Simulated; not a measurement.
Ru, beta-Sn type: geometry optimisation

The calculation used DFT, PBE, plane waves (420 eV) with PAW, scalar-relativistic.

k-point mesh 14×14×10, Fermi-Dirac smearing 0.1 eV, no spin polarisation. Cell and atoms relax.

Starting structure:

```yaml
crystal:
  lattice:
    - [-2.3533498774, 2.3533498774, 1.2849290331]
    - [2.3533498774, -2.3533498774, 1.2849290331]
    - [2.3533498774, 2.3533498774, -1.2849290331]
  atoms:
    - { symbol: Ru, position: [0.0, 0.0, 0.0] }
    - { symbol: Ru, position: [0.75, 0.25, 0.5] }
hamiltonian:
  xc: pbe
  pseudopotentials:
    kind: paw
    paw:
      Ru: "pseudopotentials/Ru.paw"
basis:
  ecutwfc: 420
  fft_grid_basis: typed
kpoints:
  mp_grid: { grid: [14, 14, 10], shift: [0, 0, 0] }
magnetization:
  spin_polarized: false
scf:
  occupations: { method: fermi_dirac, width: 0.1 }
relax:
  max_steps: 60
  f_tol: 0.01
  cell: {}
```

**Question.** What cell does the relaxation end in?

**Answer.** Cmcm with a = 2.728 Å, b = 8.007 Å, c = 2.706 Å; 14.78 Å³ per atom against 14.23 at the start (3.8 %).

The cell has left the beta-Sn structure type; it ends in Cmcm.

**Question.** How much energy does the relaxation gain?

**Answer.** 670.9 meV per atom.

Path of the relaxation (the plane waves are chosen anew near the end, which can shift the energy a little):

| step | E − E(final) (meV/atom) | V (Å³/atom) | P (GPa) | max force (eV/Å) |
| --- | --- | --- | --- | --- |
| 0 | 670.93 | 14.233 | 22.31 | 0.004 |
| 1 | 596.28 | 15.802 | -5.79 | 0.004 |
| 2 | 586.03 | 15.495 | -1.27 | 0.005 |
| 3 | 579.29 | 15.404 | 0.50 | 0.028 |
| 4 | 560.61 | 15.347 | 1.51 | 0.164 |
| 5 | 510.60 | 15.309 | 0.46 | 0.302 |
| 6 | 411.97 | 15.206 | -0.97 | 0.354 |
| 7 | 275.79 | 14.969 | -0.46 | 0.248 |
| 8 | 161.61 | 14.666 | 2.27 | 0.111 |
| 9 | 66.48 | 14.571 | -0.04 | 0.080 |
| 10 | 54.98 | 14.567 | -1.56 | 0.046 |
| 11 | 51.99 | 14.518 | -0.16 | 0.003 |
| 12 | 51.96 | 14.505 | 0.00 | 0.003 |
| 13 | 51.95 | 14.507 | 0.00 | 0.000 |
| 14 | 9.23 | 14.507 | 4.87 | 0.010 |
| 15 | 0.23 | 14.758 | 0.31 | 0.010 |
| 16 | 0.10 | 14.777 | 0.03 | 0.002 |
| 17 | 0.00 | 14.777 | 0.00 | 0.002 |

The k-point mesh keeps fewer symmetry operations than the starting structure has, so the cell can leave it.

The PBE relaxation behind this (2 atoms in its input) took 7 min on one thread of Intel Xeon Platinum 8259CL (Skylake/Cascade Lake). The command was `dft run input.yaml --threads 1 --pin off --max-ram 3584MiB --backend cpu --events-out ev --progress --plain --runs-dir out`. The host was shared, and the program was a development build.
